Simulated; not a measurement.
# Two states of VAs

```yaml
crystal:
  lattice:
    - [2.88535, 2.88535, 0.00000]
    - [-2.88535, 2.88535, 0.00000]
    - [0.00000, 0.00000, 5.77070]
  atoms:
    - { symbol: V, position: [0.00000, 0.00000, 0.00000] }
    - { symbol: V, position: [0.50000, 0.50000, 0.50000] }
    - { symbol: As, position: [0.50000, 0.00000, 0.25000] }
    - { symbol: As, position: [0.00000, 0.50000, 0.75000] }
```

Method: PBE, with U_eff = 3.75 eV on V d (all-electron-ortho-atomic projectors); PAW, plane waves to 420 eV, 6×6×4 Γ-centred mesh, fermi-dirac occupations (width 0.1 eV), atoms fixed.

State A: V1 up, V2 up (collinear spin). State B: V1 up, V2 down (collinear spin).

Problem. Which state is lower, and how do they differ?

Solution. State A is lower by 33.1 meV an atom at zero smearing; in free energy at this smearing B lies +33.7 meV an atom from A.

| state | free energy (meV/atom) | largest moment in a small sphere (μB) | net moment (μB/cell) | gap on mesh (eV) | pressure (GPa) | largest force (eV/Å) |
| --- | --- | --- | --- | --- | --- | --- |
| A | 0.0 | 2.06 | 4.02 | 0.42 | 3.4 | 0.00 |
| B | 33.7 | 2.12 | 0.00 | 0.36 | 4.6 | 0.00 |

Origin: a known structure type with other elements, at an estimated volume, so it need not be a known compound.

Time and hardware: of two timed runs behind this (inputs of 4 atoms), the shorter took 68 s of wall time and the longer 69 s, on one thread (processor not recorded). The program was a development build.
